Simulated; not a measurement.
Input

```yaml
crystal:
  lattice:
    - [4.6735112553, 0.0, 0.0]
    - [-2.3367556276, 4.047379472, 0.0]
    - [0.0, 0.0, 2.8648623995]
  atoms:
    - { symbol: Ta, position: [0.0, 0.0, 0.0] }
    - { symbol: Ta, position: [0.3333333333, 0.6666666667, 0.5] }
    - { symbol: Ta, position: [0.6666666667, 0.3333333333, 0.5] }
hamiltonian:
  xc: pbe
  pseudopotentials:
    kind: paw
    paw:
      Ta: "pseudopotentials/Ta.paw"
basis:
  ecutwfc: 420
  fft_grid_basis: typed
kpoints:
  mp_grid: { grid: [8, 8, 11], shift: [0, 0, 0] }
magnetization:
  spin_polarized: false
scf:
  occupations: { method: fermi_dirac, width: 0.1 }
relax:
  max_steps: 60
  f_tol: 0.01
  cell: {}
```

Terminal output

```
Engine: dft, x86_64-unknown-linux-gnu
Pseudopotentials: kind: paw
Pseudopotential: Ta, paw, valence charge 13, recommended cutoff 420 eV (normal) 
Functional definition: PBE
  parameter kappa = 0.804
  parameter beta = 0.06672455060314922
  exchange = pbe_x(kappa = kappa, mu = beta*pi^2/3)
  correlation = pbe_c(beta = beta)
Crystal: 3 atoms, lattice volume = 54.190 Å³
Basis set: ecut = 420 eV, 1071 PW (Γ), exchange–correlation on 64×64×40 points (8 copies of the dense FFT grid, shifted against one another)
Bands: 24, of which v1, the nominal top of the filled ones, is band 20 counted from 1 (19 counted from 0)
Symmetry: 24 space group operations
Space group: P6/mmm (ITA 191), of the structure as read, at distance tolerance 3.8e-5 Å
k-points: 60 of 704
Non-local potential: Ta, projectors of the file, l = 0: 3, l = 1: 2, l = 2: 2, l = 3: 1
PAW form: soft (Blöchl's): semilocal exchange-correlation on the pseudo side does not see the compensation charge
PAW one-centre angular grid: Ta, 590 points (default); XC on 64 Gauss nodes
Initial density: superposition of atomic densities (neutral atoms: chi_scale 0, normalization atom), corrected by the library's trained network
Initial wavefunctions: pseudopotential atomic-orbital guess
Functional: x = pbe(κ = 0.804, μ = 0.2195149727645171), c = pbe(β = 0.06672455060314922)
SCF iter   1: F=—  HF=-29795.853436 eV  |F-HF|=—  |Δ(HF+E_count)|=         —  Δρ=1.29e-2  dr2=1.97e-1  ethr=1.77e-3  ⟨swp⟩=4.8  Hψ=5965  notcnv=0
SCF iter   2: F=—  HF=-29795.841987 eV  |F-HF|=—  |Δ(HF+E_count)|=   1.14e-2  Δρ=9.11e-3  dr2=1.16e-1  ethr=5.04e-4  ⟨swp⟩=1.0  Hψ=1920  notcnv=0
SCF iter   3: F=—  HF=-29795.825975 eV  |F-HF|=—  |Δ(HF+E_count)|=   1.60e-2  Δρ=1.69e-3  dr2=1.10e-3  ethr=2.96e-4  ⟨swp⟩=2.0  Hψ=1853  notcnv=0
SCF iter   4: F=—  HF=-29795.825921 eV  |F-HF|=—  |Δ(HF+E_count)|=   5.35e-5  Δρ=3.04e-4  dr2=1.10e-4  ethr=2.81e-6  ⟨swp⟩=2.0  Hψ=1908  notcnv=0
SCF iter   5: F=—  HF=-29795.825904 eV  |F-HF|=—  |Δ(HF+E_count)|=   1.73e-5  Δρ=6.40e-5  dr2=3.61e-6  ethr=2.83e-7  ⟨swp⟩=2.0  Hψ=1745  notcnv=0
SCF iter   6: F=—  HF=-29795.825930 eV  |F-HF|=—  |Δ(HF+E_count)|=   2.61e-5  Δρ=1.31e-5  dr2=7.27e-8  ethr=2.56e-10  ⟨swp⟩=3.3  Hψ=6029  notcnv=0
SCF iter   7: F=-29795.825930 eV  HF=-29795.825930 eV  |F-HF|=6.40e-10  |Δ(HF+E_count)|=   4.66e-9  Δρ=2.97e-6  dr2=2.51e-9  ethr=1.86e-10  ⟨swp⟩=2.5  Hψ=5028  notcnv=0
SCF 1 converged in 7 iterations: F = -29795.825930 eV  dr2 = 2.51e-9
relax step   1: F+E_penalty+E_count = -29795.82592987 eV  Δ(F+E_penalty+E_count) = +0.000e0 eV  max|allowed force component| = 9.252e-17 eV/Å  Δτ_max = 0.0000 Å  P = +6.489 GPa  Ω = 54.190 Å³  (7 SCF iters, dr2 threshold 1.00e-7 eV, accepted)
...
SCF iter   3: F=-29796.121408 eV  HF=-29796.121408 eV  |F-HF|=2.55e-11  |Δ(HF+E_count)|=  3.27e-11  Δρ=4.31e-7  dr2=1.75e-11  ethr=1.00e-12  ⟨swp⟩=1.0  Hψ=1440  notcnv=0
iter 4 did not close the SCF: its close was put off for the readings that it lacked (scf_convergence_deferred on its scf_iter line)
SCF iter   4: F=-29796.121408 eV  HF=-29796.121408 eV  |F-HF|=7.28e-12  |Δ(HF+E_count)|=  1.09e-11  Δρ=4.87e-8  dr2=1.00e-12  ethr=1.00e-12  ⟨swp⟩=1.0  Hψ=1440  notcnv=0
iter 5 did not close the SCF: its close was put off for the readings that it lacked (scf_convergence_deferred on its scf_iter line)
SCF iter   5: F=-29796.121408 eV  HF=-29796.121408 eV  |F-HF|=0.00e0  |Δ(HF+E_count)|=  1.46e-11  Δρ=1.45e-8  dr2=1.30e-13  ethr=1.00e-12  ⟨swp⟩=1.0  Hψ=1440  notcnv=0
iter 6 did not close the SCF: its close was put off for the readings that it lacked (scf_convergence_deferred on its scf_iter line)
SCF iter   6: F=-29796.121408 eV  HF=-29796.121408 eV  |F-HF|=7.28e-12  |Δ(HF+E_count)|=    0.00e0  Δρ=7.64e-9  dr2=1.98e-14  ethr=1.00e-12  ⟨swp⟩=1.0  Hψ=1440  notcnv=0
SCF iter   7: F=-29796.121408 eV  HF=-29796.121408 eV  |F-HF|=7.28e-12  |Δ(HF+E_count)|=  7.28e-12  Δρ=2.55e-9  dr2=3.22e-15  ethr=1.00e-12  ⟨swp⟩=2.2  Hψ=4147  notcnv=0
SCF 7 converged in 7 iterations: F = -29796.121408 eV  dr2 = 3.22e-15
relax step   7: F+E_penalty+E_count = -29796.12140763 eV  Δ(F+E_penalty+E_count) = -9.631e-6 eV  max|allowed force component| = 1.110e-16 eV/Å  Δτ_max = 0.0000 Å  P = +0.000 GPa  Ω = 55.947 Å³  stress off target by 1.50e-3 GPa  SCF on the basis re-selected at this cell (its energy is not comparable with the rows above)  (7 SCF iters)
basis re-selected at this cell: Δ(F+E_penalty+E_count) = -9.631e-6 eV, ΔP = +0.000 GPa vs the last step (what re-selecting the basis moved, of the pressure what is left beyond the Pulay correction that the steps carried, after the strain that the cell walked since its last selection, with what the two solves' SCF thresholds leave and, on support functions, any second-order correction that the steps lacked; it is no measure of the basis error at this ecutwfc). This SCF's stress stands 1.50e-3 GPa from its target on what of the cell is left free (relax.cell.stress_tol is 5.00e-2 GPa) and its largest allowed force component is 1.11e-16 eV/Å (relax.f_tol is 1.00e-2 eV/Å): within both
SCF converged after 7 iterations
Free energy (F): -29796.121408 eV
Harris-Foulkes:  -29796.121408 eV  (|F-HF|=7.28e-12)
Internal energy: -29796.012260 eV  (E = F + TS)
E sigma→0 (E₀):  -29796.066834 eV
Entropy (-TS):   -0.109148 eV (-36.383 meV/atom)
Fermi energy:    18.216257 eV
--- Per-component energies (eV) ---
  E_band       = -339.448292
  E_kinetic    = 1095.987548
  E_local      = -1719.294248  (includes V_loc(G=0)·N_el)
  E_nonlocal   = 44.340270
  E_hartree    = 594.512056
  E_xc         = -654.515353
  E_vxc        = -610.994599  (∫ρ·V_xc dr)
  E_paw        = -25189.656450  (= ΣΔE_a)
  E_vpaw       = -338.511833  (= ΣTr[D̂ρ^β])
  E_aug_tail   = 0.000457  (compensation charges beyond the density's cutoff)
  E_ewald      = -3967.386541
  E_smearing   = -0.109148  (= −TS)
  E_closure    = 0.000000  (closes the sum)
  Σ components = -29796.121408   (vs F -29796.121408, Δ=0.00e0)
--- Forces (eV/Å), atoms counted from 1 ---
  atom   1  Ta     0.00000000    -0.00000000     0.00000000
  atom   2  Ta     0.00000000     0.00000000     0.00000000
  atom   3  Ta    -0.00000000    -0.00000000     0.00000000
  max |Σ_I F_I| component: 9.25e-18 eV/Å
--- Stress (GPa, compression-positive) ---
       -0.000342       0.000000       0.000000
        0.000000      -0.000342       0.000000
        0.000000       0.000000       0.001498
  P = ⅓ Tr σ = 0.0003 GPa (0.003 kbar)
--- Relaxed structure (5 steps of the walk, 5 accepted, 2 SCFs on fresh bases) ---
  F+E_penalty+E_count = -29796.12140763 eV   max|allowed force component| = 1.110e-16 eV/Å   (the final SCF, on the basis selected at the relaxed cell)
  cell:  # Å, volume = 55.9472 Å³
    - [4.8638282410312605, -3.00429200804285e-11, 0.0]
    - [-2.431914120489612, 4.212198816392274, 0.0]
    - [0.0, 0.0, 2.7308082341524123]
  atoms:
    - { symbol: Ta, position: [-1.7498229796348006e-34, -4.890640999057434e-35, 0.0] }
    - { symbol: Ta, position: [0.33333333333333337, 0.6666666666666667, 0.5] }
    - { symbol: Ta, position: [0.6666666666666666, 0.3333333333333334, 0.5] }
```

Command:

```sh
dft run input.yaml --threads 1 --pin off --max-ram 3584MiB --backend cpu --events-out ev --progress --plain --runs-dir out
```

On 1 thread of Intel(R) Xeon(R) Platinum 8259CL CPU @ 2.50GHz (Skylake/Cascade Lake) (shared host) this took about 50 s of wall time and 41 s of CPU time.
